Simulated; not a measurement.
Method: DFT PBE, scalar-relativistic, plane waves, PAW. All cells share a 420 eV cutoff and Γ-centred k meshes spaced at most about 0.3 Å⁻¹ (about 0.25 or finer for metals, 2π included). No spin polarisation.

Temperature and zero-point effects are left out.

Compare these two cells of SnPdS4, each relaxed at this level.

A.

```
CELL_PARAMETERS angstrom
4.35788 0.00000 0.00000
-2.17894 3.77403 0.00000
0.00000 0.00000 6.81358
ATOMIC_POSITIONS crystal
Sn 0.00000 0.00000 0.00000
Pd 0.00000 0.00000 0.50000
S 0.33333 0.66667 0.72390
S 0.33333 0.66667 0.27610
S 0.66667 0.33333 0.72390
S 0.66667 0.33333 0.27610
```

B.

```
CELL_PARAMETERS angstrom
4.08464 -4.10488 0.00000
4.08464 4.10488 0.00000
0.00000 0.00000 3.85360
ATOMIC_POSITIONS crystal
Sn 0.00000 0.00000 0.00000
Pd 0.50000 0.50000 0.50000
S 0.79775 0.20225 0.50000
S 0.67692 0.67692 0.00000
S 0.32308 0.32308 0.00000
S 0.20225 0.79775 0.50000
```

Question: Which would you expect to be lower, and how large is the difference?

Answer: B is lower, by 0.54 eV/atom. A has space group P6/mmm (No. 191), 18.7 Å³/atom and no gap on its mesh; B has Sn and Pd ordered on rutile sites, space group Cmmm (No. 65), 21.5 Å³/atom and no gap. Counting S atoms around Pd and Sn (those within 1.25 times the shortest such distance or 1.15 times the sum of covalent radii; the shortest distance is added where it is long for a bond), A has Sn 12 from 3.1 Å, Pd 12 from 2.9 Å and B has Sn 6, Pd 6. The lower one is the more open, so pressure narrows the difference. Both come from invented guesses.

Cells relaxed within their symmetry can be saddle points.
